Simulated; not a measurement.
Input

```yaml
crystal:
  lattice:
    - [0.0, 2.3655050121, 2.3655050121]
    - [2.3655050121, 0.0, 2.3655050121]
    - [2.3655050121, 2.3655050121, 0.0]
  atoms:
    - { symbol: Be, position: [0.125, 0.125, 0.125] }
    - { symbol: Be, position: [0.875, 0.875, 0.875] }
hamiltonian:
  xc: revpbe
  pseudopotentials:
    kind: paw
    paw:
      Be: "pseudopotentials/Be.paw"
basis:
  ecutwfc: 420
  fft_grid_basis: typed
kpoints:
  mp_grid: { grid: [12, 12, 12], shift: [0, 0, 0] }
magnetization:
  spin_polarized: false
scf:
  occupations: { method: fermi_dirac, width: 0.1 }
  lower_state_search: "off"
output:
  stress: true
```

and its output:

```
Engine: dft, aarch64-unknown-linux-gnu
Pseudopotentials: kind: paw
Pseudopotential: Be, paw, valence charge 2, recommended cutoff 420 eV (normal) 
Functional definition: revPBE
  parameter kappa = 1.245
  parameter beta = 0.06672455060314922
  exchange = pbe_x(kappa = kappa, mu = beta*pi^2/3)
  correlation = pbe_c(beta = beta)
Crystal: 2 atoms, lattice volume = 26.473 Å³
Basis set: ecut = 420 eV, 531 PW (Γ)
Bands: 6, of which v1, the nominal top of the filled ones, is band 2 counted from 1 (1 counted from 0)
Symmetry: 48 space group operations
Space group: Fd-3m (ITA 227), of the structure as read, at distance tolerance 3.0e-5 Å
k-points: 72 of 1728
Non-local potential: Be, projectors of the file, l = 0: 2, l = 1: 2, l = 2: 1
PAW form: soft (Blöchl's): semilocal exchange-correlation on the pseudo side does not see the compensation charge
PAW frozen core: Be, regenerated for the run's functional, and the local potential with it (the file was generated under x = pbe(κ = 0.804, μ = 0.2195149727645171), c = pbe(β = 0.06672455060314922))
PAW one-centre angular grid: Be, 110 points (default); XC on 64 Gauss nodes
Initial density: superposition of atomic densities (neutral atoms: chi_scale 0, normalization atom), corrected by the library's trained network
Initial wavefunctions: pseudopotential atomic-orbital guess
Functional: x = revpbe(κ = 1.245, μ = 0.2195149727645171), c = pbe(β = 0.06672455060314922)
SCF iter   1: F=—  HF=-183.633704 eV  |F-HF|=—  |Δ(HF+E_count)|=         —  Δρ=2.28e-3  dr2=8.90e-4  ethr=1.77e-3  ⟨swp⟩=5.3  Hψ=3928  notcnv=0
SCF iter   2: F=—  HF=-183.635425 eV  |F-HF|=—  |Δ(HF+E_count)|=   1.72e-3  Δρ=1.23e-3  dr2=2.48e-4  ethr=2.23e-5  ⟨swp⟩=2.1  Hψ=1139  notcnv=0
SCF iter   3: F=—  HF=-183.636054 eV  |F-HF|=—  |Δ(HF+E_count)|=   6.29e-4  Δρ=3.68e-5  dr2=2.53e-7  ethr=6.19e-6  ⟨swp⟩=2.0  Hψ=570  notcnv=0
SCF iter   4: F=—  HF=-183.636055 eV  |F-HF|=—  |Δ(HF+E_count)|=   6.13e-7  Δρ=7.14e-6  dr2=9.86e-9  ethr=6.32e-9  ⟨swp⟩=2.1  Hψ=590  notcnv=0
iter 5 did not close the SCF: its close was put off for the readings that it lacked (scf_convergence_deferred on its scf_iter line)
SCF iter   5: F=-183.636055 eV  HF=-183.636055 eV  |F-HF|=1.05e-10  |Δ(HF+E_count)|=   2.12e-8  Δρ=7.01e-7  dr2=4.36e-11  ethr=2.47e-10  ⟨swp⟩=2.0  Hψ=570  notcnv=0
SCF iter   6: F=-183.636055 eV  HF=-183.636055 eV  |F-HF|=1.71e-13  |Δ(HF+E_count)|=  1.19e-10  Δρ=3.57e-8  dr2=2.79e-13  ethr=1.09e-12  ⟨swp⟩=1.0  Hψ=1222  notcnv=0
SCF 1 converged in 6 iterations: F = -183.636055 eV  dr2 = 2.79e-13
SCF converged after 6 iterations
Free energy (F): -183.636055 eV
Harris-Foulkes:  -183.636055 eV  (|F-HF|=1.71e-13)
Internal energy: -183.603705 eV  (E = F + TS)
E sigma→0 (E₀):  -183.619880 eV
Entropy (-TS):   -0.032350 eV (-16.175 meV/atom)
Fermi energy:    3.087830 eV
--- Per-component energies (eV) ---
  E_band       = 0.400305
  E_kinetic    = 33.530570
  E_local      = -7.938131  (includes V_loc(G=0)·N_el)
  E_nonlocal   = 11.650217
  E_hartree    = 1.360159
  E_xc         = -35.797540
  E_vxc        = -36.569639  (∫ρ·V_xc dr)
  E_paw        = -120.814534  (= ΣΔE_a)
  E_vpaw       = -2.993030  (= ΣTr[D̂ρ^β])
  E_aug_tail   = -0.000001  (compensation charges beyond the density's cutoff)
  E_ewald      = -65.582598
  E_core_change = -0.011845  (= ΣΔE_core)
  E_smearing   = -0.032350  (= −TS)
  E_closure    = 0.000000  (closes the sum)
  Σ components = -183.636055   (vs F -183.636055, Δ=0.00e0)
--- Stress (GPa, compression-positive) ---
        6.629089       0.000000      -0.000000
       -0.000000       6.629089      -0.000000
       -0.000000       0.000000       6.629089
  P = ⅓ Tr σ = 6.6291 GPa (66.291 kbar)
```

Timing: the revPBE equation of state behind this (2 atoms in its input) needed 0.45 s on 2 threads (processor not recorded). The program was a development build.
